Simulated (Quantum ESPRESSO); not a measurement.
**Zr2BAs: Wannier functions under several settings**

```xyz
4
Lattice="3.2950 0.0000 0.0000 0.0000 3.2950 0.0000 0.0000 0.0000 6.4636" Properties=species:S:1:pos:R:3 pbc="T T T"
Zr    1.6475    1.6475    1.7827
Zr    1.6475    1.6475    4.6809
B     0.0000    0.0000    3.2318
As    0.0000    0.0000    0.0000
```

The cell was built by a generator and needn't be a form met in nature.

All runs used Quantum ESPRESSO 7.5; potentials PseudoDojo 0.4.1 SR PBE standard; k mesh 6 × 6 × 3; given cell; no spin polarisation; cutoff 1143 eV; occupations fermi-dirac, width 0.05 eV.

```csv
level,start,Wannier mesh,spread a function (Å²),RMS miss of the bands (meV)
PBE,atomic projections with disentanglement,5 × 5 × 2,1.53,17
PBE,"atomic projections with disentanglement, not minimised",5 × 5 × 2,?,?
PBE,SCDM with an erfc weight,5 × 5 × 2,2.79,101
```

Q: What stands in the row left open?

A: Spread a function 1.96 Å²; RMS miss of the bands 26 meV.

Caveats: the Wannier minimisation didn't converge (some runs).

For the row left open. Caveat: the k mesh is coarse.

Time and hardware: 3 timed runs behind this (inputs of 4 atoms) took 12 to 14 min of wall time each, on one thread of Arm Neoverse V2. The hosts were shared with other jobs, which can slow a run.
